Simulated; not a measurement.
input.yaml

```yaml
crystal:
  lattice:
    - [0.0, 2.3617255455, 2.3617255455]
    - [2.3617255455, 0.0, 2.3617255455]
    - [2.3617255455, 2.3617255455, 0.0]
  atoms:
    - { symbol: Sb, position: [0.0, 0.0, 0.0] }
hamiltonian:
  xc: pbe
  pseudopotentials:
    kind: paw
    paw:
      Sb: "pseudopotentials/Sb.paw"
basis:
  ecutwfc: 420
  fft_grid_basis: typed
kpoints:
  mp_grid: { grid: [19, 19, 19], shift: [0, 0, 0] }
magnetization:
  spin_polarized: false
scf:
  occupations: { method: fermi_dirac, width: 0.1 }
output:
  stress: true
```

and its output:

```
Engine: dft, x86_64-unknown-linux-gnu
Pseudopotentials: kind: paw
Pseudopotential: Sb, paw, valence charge 15, recommended cutoff 420 eV (normal) 
Functional definition: PBE
  parameter kappa = 0.804
  parameter beta = 0.06672455060314922
  exchange = pbe_x(kappa = kappa, mu = beta*pi^2/3)
  correlation = pbe_c(beta = beta)
Crystal: 1 atoms, lattice volume = 26.346 Å³
Basis set: ecut = 420 eV, 531 PW (Γ)
Bands: 12, of which v1, the nominal top of the filled ones, is band 8 counted from 1 (7 counted from 0)
Symmetry: 48 space group operations
Space group: Fm-3m (ITA 225), of the structure as read, at distance tolerance 3.0e-5 Å
k-points: 220 of 6859
Non-local potential: Sb, projectors of the file, l = 0: 2, l = 1: 2, l = 2: 2, l = 3: 2
PAW form: soft (Blöchl's): semilocal exchange-correlation on the pseudo side does not see the compensation charge
PAW one-centre angular grid: Sb, 590 points (default); XC on 64 Gauss nodes
Initial density: superposition of atomic densities (neutral atoms: chi_scale 0, normalization atom), corrected by the library's trained network
Initial wavefunctions: pseudopotential atomic-orbital guess
Functional: x = pbe(κ = 0.804, μ = 0.2195149727645171), c = pbe(β = 0.06672455060314922)
SCF iter   1: F=—  HF=-6484.170027 eV  |F-HF|=—  |Δ(HF+E_count)|=         —  Δρ=7.89e-4  dr2=9.38e-5  ethr=1.77e-3  ⟨swp⟩=5.0  Hψ=15390  notcnv=0
SCF iter   2: F=—  HF=-6484.169583 eV  |F-HF|=—  |Δ(HF+E_count)|=   4.44e-4  Δρ=5.97e-4  dr2=9.18e-5  ethr=6.25e-7  ⟨swp⟩=2.6  Hψ=6139  notcnv=0
SCF iter   3: F=—  HF=-6484.169601 eV  |F-HF|=—  |Δ(HF+E_count)|=   1.76e-5  Δρ=2.53e-4  dr2=1.21e-5  ethr=6.12e-7  ⟨swp⟩=2.9  Hψ=4375  notcnv=0
SCF iter   4: F=—  HF=-6484.169614 eV  |F-HF|=—  |Δ(HF+E_count)|=   1.33e-5  Δρ=7.00e-5  dr2=1.16e-6  ethr=8.03e-8  ⟨swp⟩=2.2  Hψ=3393  notcnv=0
SCF iter   5: F=—  HF=-6484.169613 eV  |F-HF|=—  |Δ(HF+E_count)|=   6.53e-7  Δρ=2.02e-5  dr2=1.14e-7  ethr=7.73e-9  ⟨swp⟩=2.1  Hψ=4150  notcnv=0
SCF iter   6: F=-6484.169613 eV  HF=-6484.169613 eV  |F-HF|=3.97e-9  |Δ(HF+E_count)|=   8.38e-8  Δρ=3.29e-6  dr2=2.51e-9  ethr=6.67e-10  ⟨swp⟩=4.4  Hψ=7624  notcnv=0
SCF 1 converged in 6 iterations: F = -6484.169613 eV  dr2 = 2.51e-9
SCF converged after 6 iterations
Free energy (F): -6484.169613 eV
Harris-Foulkes:  -6484.169613 eV  (|F-HF|=3.97e-9)
Internal energy: -6484.145971 eV  (E = F + TS)
E sigma→0 (E₀):  -6484.157792 eV
Entropy (-TS):   -0.023642 eV (-23.642 meV/atom)
Fermi energy:    12.059568 eV
--- Per-component energies (eV) ---
  E_band       = -139.341134
  E_kinetic    = 206.928906
  E_local      = -1415.538022  (includes V_loc(G=0)·N_el)
  E_nonlocal   = 361.473057
  E_hartree    = 648.540269
  E_xc         = -138.737358
  E_vxc        = -96.616018  (∫ρ·V_xc dr)
  E_paw        = -4574.383351  (= ΣΔE_a)
  E_vpaw       = -492.667036  (= ΣTr[D̂ρ^β])
  E_aug_tail   = -0.000001  (compensation charges beyond the density's cutoff)
  E_ewald      = -1572.429471
  E_smearing   = -0.023642  (= −TS)
  E_closure    = 0.000000  (closes the sum)
  Σ components = -6484.169613   (vs F -6484.169613, Δ=0.00e0)
--- Stress (GPa, compression-positive) ---
        2.738608       0.000000       0.000000
        0.000000       2.738608       0.000000
        0.000000      -0.000000       2.738608
  P = ⅓ Tr σ = 2.7386 GPa (27.386 kbar)
```

Cost: the PBE equation of state behind this needed 5.3 s of wall time on one thread (processor not recorded). The program was a development build.
